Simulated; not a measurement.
## Ge started on a Sr site in cubic perovskite SrTiO3, 135 atoms, charge 0

All numbers come from an electronic-structure code (PAW, plane waves, no spin–orbit coupling) at the single k point (¼, ¼, ¼) without its symmetry partners. The atoms were relaxed with PBEsol in a fixed cell; other functionals are single points on those atoms unless said otherwise. The valence top and gap of the host come from its small cell on a dense mesh, with the band extrema sought between the mesh points, lined up by the mean potential, PBEsol gap 1.85 eV, HSE06 gap 3.37 eV.

Cell: a = 11.674 Å, b = 11.674 Å, c = 11.674 Å, α = 90.00°, β = 90.00°, γ = 90.00°.

Nearest atoms after relaxation, from the placed atom (for vacancies from the middle of the vacant sites): O at 2.01 Å, O at 2.02 Å, O at 2.02 Å, Ti at 2.80 Å, O at 2.94 Å, O at 2.95 Å, O at 2.95 Å, O at 2.95 Å.

Chemical potentials μ are those of reference phases of the elements at zero temperature by the same functional (the usual solids, diamond for C, grey Sn, and the molecules H2, N2, O2, F2, Cl2, Br2 and S8).

```
functional  E(defect) − E(host) − Σ nμ + q·E_VBM (eV)  monopole (eV)  alignment (eV)  formation energy at E_F = VBM (eV)  moment (μB)             wall time, shared host
    PBEsol                                       5.01           0.00            0.00                                5.01  0 (no spin)  16 s on NVIDIA GB200 (relaxation)
     HSE06                                       5.29           0.00            0.00                                5.29  0 (no spin)               77 s on NVIDIA GB200
```

HSE06 one-electron levels near the gap (the ten most localised at most), from the host's valence top:

```
level (eV)  spin  filling  atoms sharing it  element of the atom with most weight
     -0.30  both     2.00              33.1                                     O
     -0.27  both     2.00              20.2                                     O
     -0.25  both     2.00              39.1                                     O
     -0.19  both     2.00              33.3                                     O
     -0.19  both     2.00              35.7                                     O
     -0.16  both     2.00              56.9                                spread
     -0.14  both     2.00              40.2                                     O
     -0.13  both     2.00              34.2                                     O
     -0.09  both     2.00              58.3                                spread
      0.36  both     2.00               5.0                                    Ge
```

All elements are taken at their own reference at once; growth conditions shift these energies, within the limits that competing phases set.

The ideal cubic host may itself distort, and that gain is in these energies.

One k point and a cell of this size can leave errors of several tenths of an eV in such numbers.
